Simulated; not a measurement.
Below is a relaxed structure of TaTi3N4. The cell was found from a structure generator's guess, not taken from experiment.

Computed with an electronic-structure code, DFT PBE, scalar-relativistic, plane waves, PAW. Cutoff 420 eV, Γ-centred mesh, Gaussian smearing, collinear spin.

```cif
data_structure
_symmetry_space_group_name_H-M 'P 1'
_symmetry_Int_Tables_number 1
_cell_length_a 5.8342
_cell_length_b 5.8342
_cell_length_c 2.7548
_cell_angle_alpha 90.000
_cell_angle_beta 90.000
_cell_angle_gamma 120.000
_cell_volume 81.20
loop_
_atom_site_label
_atom_site_type_symbol
_atom_site_fract_x
_atom_site_fract_y
_atom_site_fract_z
_atom_site_occupancy
Ti1 Ti 0.16300 0.32599 0.50000 1
Ti2 Ti 0.16300 0.83700 0.50000 1
Ti3 Ti 0.67401 0.83700 0.50000 1
Ta1 Ta 0.66667 0.33333 0.50000 1
N1 N 0.00000 0.00000 0.00000 1
N2 N 0.00079 0.50039 0.00000 1
N3 N 0.49961 0.99921 0.00000 1
N4 N 0.49961 0.50039 0.00000 1
```

Formation energies are uncorrected and refer to the elements' standard structures at the same level (N₂ as a molecule).

(1) Find its symmetry and describe it.

(2) How far does it lie from the elements in energy?

(3) Is it a metal?

(4) Which magnetic moments does it keep?

## Answers

(1) P-6m2 (No. 187), with Ti and Ta ordered on tungsten carbide sites. Conventional cell: a = 5.834 Å, c = 2.755 Å. Ti has 6 N at 2.15–2.19 Å, 6 Ti at 2.75–2.98 Å and 2 Ta at 2.92 Å; Ta is surrounded by 6 N at 2.18 Å, 2 Ta at 2.75 Å and 6 Ti at 2.92 Å; N on a site of symmetry -6m2 is surrounded by 6 Ti at 2.15 Å; N on a site of symmetry mm2 has 2 Ta at 2.18 Å and 4 Ti at 2.19 Å.

(2) −1.30 eV/atom.

(3) Yes, bands cross the Fermi level on the 6×6×14 mesh.

(4) 0.13 μB per atom net, the space between the atoms included; by site: Ti 0.2 (×3) μB.

The last run used collinear spin, a 6×6×14 mesh (in the run's order of axes) for its 8-atom cell and Gaussian smearing of 0.10 eV. These runs have no spin–orbit coupling, which can matter for Ta. Another magnetic order may lie lower. Symmetry constrained the relaxation, so the result can be a saddle point. Another cell of TaTi3N4 relaxed alike, in P-6m2, lies 26 meV/atom lower, so this cell isn't the stable form at this level.

Wall times with 8 atoms in the input, where recorded: PBE single point, 13 s; PBE cell relaxation (3 runs), 70 s to 4.3 min each. They ran on one thread of Intel Xeon 6975P-C (Granite Rapids). Launch command: `dft run input.yaml --threads 1 --pin off --max-ram 2560MiB --backend cpu --events-out ev --progress --plain --runs-dir out`. Each time covers all that its run computed. The hosts were shared, and the program was a development build.
